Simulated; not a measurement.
Is this SiBi structure a true minimum?

Theory: DFT PBE, scalar-relativistic, plane waves, PAW. Settings: cutoff 420 eV, Γ-centred mesh 10×10×12 on the computed 4-atom cell, Gaussian smearing of 0.10 eV; no spin polarisation.

The cell below (4 atoms, P4/nmm (No. 129)) is relaxed within its symmetry. It is a trial structure, and others of SiBi can lie lower.

```yaml
crystal:
  lattice:
    - [4.97427, 0.00000, 0.00000]
    - [0.00000, 4.97427, 0.00000]
    - [0.00000, 0.00000, 4.04705]
  atoms:
    - { symbol: Si, position: [0.00000, 0.50000, 0.40364] }
    - { symbol: Si, position: [0.50000, 0.00000, 0.59636] }
    - { symbol: Bi, position: [0.00000, 0.00000, 0.00000] }
    - { symbol: Bi, position: [0.50000, 0.50000, 0.00000] }
```

For the test a repeat of it with 8 atoms was strained at random by about 1.5 %, the atoms were moved at random (σ = 0.05 Å), and all was relaxed without symmetry on a coarse k mesh with 0.1 eV smearing.

For metals, differences of a few meV/atom aren't resolved. Spin–orbit coupling is left out.

**Question.** What happens?

**Answer.** It returns to P4/nmm (No. 129), within 1 meV/atom of the start's energy. So it is a local minimum, stable against the distortions that fit this cell and this draw; softer or longer ones aren't excluded.

Cost: 3 runs of about 10 core-minutes in all, on Arm Neoverse V2 (shared hosts).